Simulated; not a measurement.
Runs of the program on TePt. The structure is cubic, space group F-43m (No. 216). Conventional cell: a = 6.490 Å, b = 6.490 Å, c = 6.490 Å, α = 90.00°, β = 90.00°, γ = 90.00°. Pt (site symmetry -43m) has 4 Te at 2.81 Å as nearest neighbours. Te (site symmetry -43m) is surrounded by 4 Pt at 2.81 Å. Measurements of this composition are mostly on another form, of space group No. 166.

```tsv
task	level	cell	cutoff (eV)	screening (1/Å)	share of exact exchange	points for each segment of the path	gap on the mesh (eV)	pressure (GPa)
single point	HSE06 form with a typed share of exact exchange	as given	420	0.1	0.25	-	none	-12.7
band structure	HSEsol	as given	420	-	-	4	none	(a)
single point	PBEsol0	as given	420	-	-	-	none	-14.4
single point	HF	as given	420	-	-	-	none	(b)
single point	PBE0	as given	420	-	-	-	none	-12.6
relaxation of cell and atoms	HSEsol	relaxed	420	-	-	-	none	0.0
single point	r2SCANh	as given	500	-	-	-	none	-12.8
single point	HSE06 form with a typed share of exact exchange	as given	420	0.4	0.25	-	none	-11.9
```

Alike in all rows: potentials or basis built-in PAW; no spin polarisation; k mesh 4 × 4 × 4; smearing fermi-dirac 0.05 eV; the mesh is coarse, so values aren't converged.

Fill in the values left out.

(a) -14.2; (b) -10.8.

Caveats: all runs use coarse meshes; the PAW data sets come from PBE, with cores solved anew for the run's functional, which leaves a small shift of forces and pressure; the thresholds are loose for stress (some runs); spin-orbit coupling is left out, which moves the levels of the heavy elements (some runs); the plane-wave basis is chosen anew once the cell has moved, so the energies of steps on either side of that aren't comparable (some runs).

A k mesh can miss the band edges, and the runs leave out spin-orbit coupling on Pt, Te.

A gap of «none» marks a metal or a gap under the smearing width.

Cost: 8 timed runs behind this (inputs of 2 atoms) took 9.2 to 63 s of wall time each (median 13 s), on one NVIDIA H100 GPU, with 2 threads of AMD EPYC 7R13 (Zen 3). Of these: HF single point, 12 s; PBEsol0 single point, 13 s; r2SCANh single point, 13 s; PBE0 single point, 14 s; HSEsol band structure, 37 s; HSEsol cell relaxation, 63 s. This isn't a like-for-like benchmark. The hosts were shared, so the times are rough. The program was a development build.
